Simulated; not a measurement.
## KY3F10: XPS core lines

Cell: a refined structure from the COD, ions relaxed with PBE at fixed cell; a hole's nearest image is 8.2 Å away.

Space group Fm-3m (No. 225); a = 11.5439 Å.

```csv
site,Wyckoff,site symmetry,x,y,z
K1,8c,-43m,0.7500,0.7500,0.7500
Y3,24e,4m.m,0.7596,0.5000,0.5000
F9,32f,.3m,0.8875,0.8875,0.8875
F17,48i,m.m2,0.5000,0.6660,0.6660
```

One atom of each set is listed; the run and its k-mesh use a cell of 28 atoms with edges of 8.16, 8.16, 8.16 Å.

Computed with an electronic-structure code: DFT, PBE, plane waves and PAW, scalar-relativistic, 420 eV cutoff, Γ-centred 3×3×3 k-points, fixed occupations.

Each value is a total-energy difference between the cell with one core hole and the ground state (ΔSCF), counted from the top of the valence band. The cell with the hole is spin-polarised, as the shell with the hole is left with one unpaired spin. The periodic images are corrected with the calculated ε∞ = 2.45.

(1) Give the K 2p, Y 3d, F 1s lines of each distinct site.

The program doubts some values: the potential far from the hole hasn't levelled off; the cell is too small to check the potential alignment. Shifts between sites are good to a few tenths of an eV; absolute PBE values can be off by an eV or more, and the 3d and 4f lines of heavy atoms by several eV. Multiplets, satellites and widths aren't calculated.

## Answers

(1) 

```csv
line,atom,first shell,E_B (eV),shift from the lowest of its kind (eV),j = l + ½ / j = l − ½ (eV)
K 2p,1,16 F at 2.75–3.20 Å,289.5,–,288.6 / 291.4
Y 3d,3,8 F at 2.20–2.36 Å,153.9,–,153.1 / 155.1
F 1s,9,"3 Y at 2.36 Å, 1 K at 2.75 Å",680.8,0.62,–
F 1s,17,"2 Y at 2.20 Å, angle 149°; also 2 K at 3.20 Å",680.2,0.00,–
```

For p, d and f shells E_B is the weighted mean of the two lines, whose splitting comes from the free atom's Dirac orbitals.

Cost: the run behind this (28 atoms in its input) took 9.2 min (wall time) on one thread of Arm Neoverse V1. Launch command: `dft run input.yaml --threads 1 --pin off --max-ram 3072MiB --backend cpu --events-out ev --progress --plain --runs-dir out`. The host was shared, and the program was a development build.
